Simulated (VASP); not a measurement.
A VASP 6.6.1 single-point calculation on SnGe

INCAR

```
IBRION = -1
NBANDS = 21
ENCUT = 520
NELM = 120
ISMEAR = -1
GGA = AM
EDIFF = 1E-7
LASPH = .TRUE.
PREC = Medium
ISIF = 2
BMIX = 3
LWAVE = .FALSE.
SIGMA = 0.02
LCHARG = .FALSE.
LREAL = .FALSE.
NSW = 0
```

KPOINTS

```
KPOINTS created by Atomic Simulation Environment
0
Gamma
8 8 8
0 0 0
```

POSCAR

```
Sn Ge
 1.0000000000000000
     0.0000000000000000    3.0655891990000002    3.0655891990000002
     3.1351780738000001    0.0000000000000000    3.0655891990000002
     3.1351780738000001    3.0655891990000002    0.0000000000000000
 Sn  Ge
   1   1
Cartesian
  0.0000000000000000  0.0000000000000000  0.0000000000000000
  1.5675890369000001  1.5327945994999999  1.5327945994999999
```

The recommended PBE PAW datasets give the neutral cell 28 valence electrons.

Command

```
mpirun -np 1 vasp_std
```

Q: How does this run end, and what does it give?

A: It converged. Results: gap between bands v and c on the k mesh -0.17 eV (bands overlap: a metal); least direct gap on the k mesh 0.00 eV; pressure -1.3 GPa. Band v is the last that the valence electrons fill when counted band by band, and c is the next.

OSZICAR

```
N       E                     dE             d eps       ncg     rms          rms(c)
DAV:   1     0.215841298479E+03    0.21584E+03   -0.14613E+04  2750   0.277E+03
DAV:   2     0.244813913717E+02   -0.19136E+03   -0.18651E+03  2493   0.602E+02
DAV:   3    -0.735409712294E+01   -0.31835E+02   -0.31641E+02  2878   0.158E+02
DAV:   4    -0.866843509055E+01   -0.13143E+01   -0.13138E+01  2808   0.359E+01
DAV:   5    -0.870462798809E+01   -0.36193E-01   -0.36192E-01  3451   0.614E+00    0.313E+00
DAV:   6    -0.865019005346E+01    0.54438E-01   -0.25753E-02  3324   0.174E+00    0.209E+00
DAV:   7    -0.857190925858E+01    0.78281E-01   -0.11206E-01  3242   0.372E+00    0.815E-01
DAV:   8    -0.857485903809E+01   -0.29498E-02   -0.27871E-02  2703   0.128E+00    0.234E-01
DAV:   9    -0.857897353706E+01   -0.41145E-02   -0.40708E-03  3225   0.491E-01    0.217E-01
DAV:  10    -0.858203589586E+01   -0.30624E-02   -0.41613E-03  2578   0.405E-01    0.872E-02
DAV:  11    -0.858245262217E+01   -0.41673E-03   -0.25199E-03  2848   0.649E-01    0.326E-02
DAV:  12    -0.858244963990E+01    0.29823E-05   -0.93696E-05  2748   0.108E-01    0.200E-02
DAV:  13    -0.858245765266E+01   -0.80128E-05   -0.15054E-04  2668   0.138E-01    0.914E-03
DAV:  14    -0.858245728044E+01    0.37222E-06   -0.33452E-06  2995   0.234E-02    0.738E-03
DAV:  15    -0.858245701136E+01    0.26909E-06   -0.40562E-06  2937   0.283E-02    0.394E-03
DAV:  16    -0.858245717892E+01   -0.16756E-06   -0.35046E-07  2391   0.578E-03    0.246E-03
DAV:  17    -0.858245724202E+01   -0.63101E-07   -0.11047E-07  2076   0.585E-03
   1 F= -.85824572E+01 E0= -.85823056E+01  d E =-.303189E-03
```

On sound settings PBE gives a gap of -0.16 eV on its mesh and a pressure of 0.8 GPa for the intended cell.

Time and hardware: the VASP run behind this (2 atoms in its input) took 16 s of wall time on one MPI rank of Intel Xeon 6975P-C. The host was shared with other jobs, which can slow a run.
